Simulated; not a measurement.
**YbS (zincblende type): how the settings move a single-point run**

Question: which choices in the input matter for YbS (zincblende type)?

Method: reference: DFT, PBEsol, all-electron PAW with datasets made for the crystal, scalar-relativistic.

5 further runs of the same task are left out: 5 that didn't finish.

## Step 1: The system as given

It takes space group F-43m (No. 216, cubic). The conventional cell has a = 4.514 Å, b = 4.514 Å, c = 4.514 Å, α = 90.00°, β = 90.00°, γ = 90.00°. Yb (site symmetry -43m) has 4 S at 1.95 Å as nearest neighbours. S (site symmetry -43m) is surrounded by 4 Yb at 1.95 Å.

Structure file:

```cif
data_structure
_symmetry_space_group_name_H-M 'F-43m'
_symmetry_Int_Tables_number 216
_cell_length_a 4.5140
_cell_length_b 4.5140
_cell_length_c 4.5140
_cell_angle_alpha 90.000
_cell_angle_beta 90.000
_cell_angle_gamma 90.000
_cell_volume 91.98
loop_
_atom_site_label
_atom_site_type_symbol
_atom_site_symmetry_multiplicity
_atom_site_Wyckoff_symbol
_atom_site_fract_x
_atom_site_fract_y
_atom_site_fract_z
_atom_site_occupancy
Yb1 Yb 4 a 0.00000 0.00000 0.00000 1
S1 S 4 d 0.25000 0.25000 0.75000 1
```

## Step 2: The reference run

input.yaml reads:

```yaml
crystal:
  lattice:
    - [0.0, 2.2569975638, 2.2569975638]
    - [2.2569975638, 0.0, 2.2569975638]
    - [2.2569975638, 2.2569975638, 0.0]
  atoms:
    - { symbol: Yb, position: [0.0, 0.0, 0.0] }
    - { symbol: S, position: [0.25, 0.25, 0.25] }
kpoints:
  mp_grid: { grid: [11, 11, 11] }
scf:
  occupations: { method: fermi_dirac, width: 0.08 }
hamiltonian:
  xc: pbesol
  pseudopotentials: { kind: all_electron, datasets: crystal }
output:
  forces: true
  stress: true
  eigenvalues: true
```

Started as:

```sh
dft run input.yaml --threads 1 --pin off --max-ram 3072MiB --backend cpu --events-out ev --progress --plain --runs-dir out
```

## Step 3: Changing settings: dispersion d4

input.yaml, as its differences from that of step 2:

```diff
@@ -15,2 +15,3 @@
   pseudopotentials: { kind: all_electron, datasets: crystal }
+  dispersion: d4
 output:
```

**Question.** What will these runs give? Wanted: for each run, ending; energy change; pressure; gap; force.

The runs gave:

| run | ending | energy change | pressure (GPa) | gap (eV) | force (eV/Å) | cycles | time |
| --- | --- | --- | --- | --- | --- | --- | --- |
| reference | converged | 0 | 231.2 | 0.00 | 0.00 | 15 | 27 s |
| 1: dispersion d4 | converged | -369.1 meV/atom (offset of the dispersion model) | 226.6 | 0.00 | 0.00 | 15 | 26 s |

Residual by cycle in the longest SCF loop of each run; runs are numbered as in the table. The quantity is the density residual dr2, in eV.

| cycle | reference | run 1 |
| --- | --- | --- |
| 1 | 101 | 101 |
| 2 | 43.4 | 43.4 |
| 4 | 6.42 | 6.42 |
| 5 | 12.6 | 12.6 |
| 6 | 0.0749 | 0.0749 |
| 7 | 0.002 | 0.002 |
| 9 | 3.8e-4 | 3.8e-4 |
| 10 | 0.00426 | 0.00426 |
| 11 | 2.0e-4 | 2.0e-4 |
| 12 | 3.9e-5 | 3.9e-5 |
| 14 | 6.3e-8 | 6.3e-8 |
| 15 | 2.3e-9 | 2.3e-9 |

The energy moves by -369.1 meV/atom, nearly all of it the dispersion term itself (-369.1 meV/atom); that offset belongs to the model and is no gain or loss of stability; the pressure goes from 231.2 to 226.6 GPa. The structure is not at rest: the sound run finds 231 GPa, so these are no properties of the relaxed crystal. 

Cost: of two timed runs behind this (inputs of 2 atoms), the shorter took 26 s of wall time and the longer 27 s, on one thread of Arm Neoverse V2. The hosts were shared, so the times are rough. The program was a development build.
